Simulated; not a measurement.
All numbers below come from DFT PBE, scalar-relativistic, plane waves, PAW. Cutoff 420 eV, Γ-centred meshes of about 0.25 Å⁻¹ or finer for metals and 0.3 Å⁻¹ for insulators (2π included), Gaussian smearing. No spin polarisation.

All energies are static (0 K, no zero-point motion).

Compare these two cells of Ba2Nb2SiN2, each relaxed at this level.

A.

Space group P-3m1 (No. 164). a = 4.395 Å, b = 4.395 Å, c = 12.281 Å, α = 90.00°, β = 90.00°, γ = 120.00°
```
atom  site  symmetry       x       y       z
  Ba    2c       3m. 0.0000  0.0000  0.2172
  Nb    2d       3m. 0.3333  0.6667  0.5676
  Si    1b      -3m. 0.0000  0.0000  0.5000
   N    2d       3m. 0.3333  0.6667  0.7188
```

B.

Space group C2/m (No. 12). a = 7.571 Å, b = 7.039 Å, c = 6.091 Å, α = 90.00°, β = 91.56°, γ = 90.00°
```json
{"atom": "Ba", "site": "2b", "symmetry": "2/m", "x": "0.5000", "y": "0.0000", "z": "0.0000"}
{"atom": "Ba", "site": "2a", "symmetry": "2/m", "x": "0.0000", "y": "0.0000", "z": "0.0000"}
{"atom": "Nb", "site": "4f", "symmetry": "-1", "x": "0.2500", "y": "0.2500", "z": "0.5000"}
{"atom": "Si", "site": "2d", "symmetry": "2/m", "x": "0.5000", "y": "0.0000", "z": "0.5000"}
{"atom": "N", "site": "4i", "symmetry": "m", "x": "0.7491", "y": "0.0000", "z": "0.6681"}
```

Question: Which would you expect to be lower, and how large is the difference?

Answer: A is lower, by 0.51 eV/atom. A has space group P-3m1 (No. 164), 29.3 Å³/atom and no gap on its mesh; B has space group C2/m (No. 12), 23.2 Å³/atom and no gap. Counting Ba, Nb or Si atoms around N (for each partner element, those within 1.25 times its shortest distance or 1.15 times the sum of covalent radii, where it is the nearest in units of that sum or under 1.3; a plus sign parts groups by distance over the sum of covalent radii), A has N 1+3 and B has N 4+1. The lower one is the more open, so pressure narrows the difference. Both come from trial cells of a structure search.

A magnetic state wasn't ruled out in cells without spin, among them P-3m1. With atoms moved at random, A came back. B had no clear such test and can be a saddle point.

Wall-clock times, where recorded: PBE cell relaxation (2 runs, 7 atoms), 3.4 to 4.9 min each on one thread; PBE phonon run, 17 min on 3 threads. They ran on Arm Neoverse V1. Launch command of the longest: `dft run input.yaml --threads 3 --pin off --max-ram 7680MiB --backend cpu --events-out ev --progress --plain --runs-dir out`. This isn't a like-for-like benchmark. The hosts were shared with other jobs. The program was a development build.
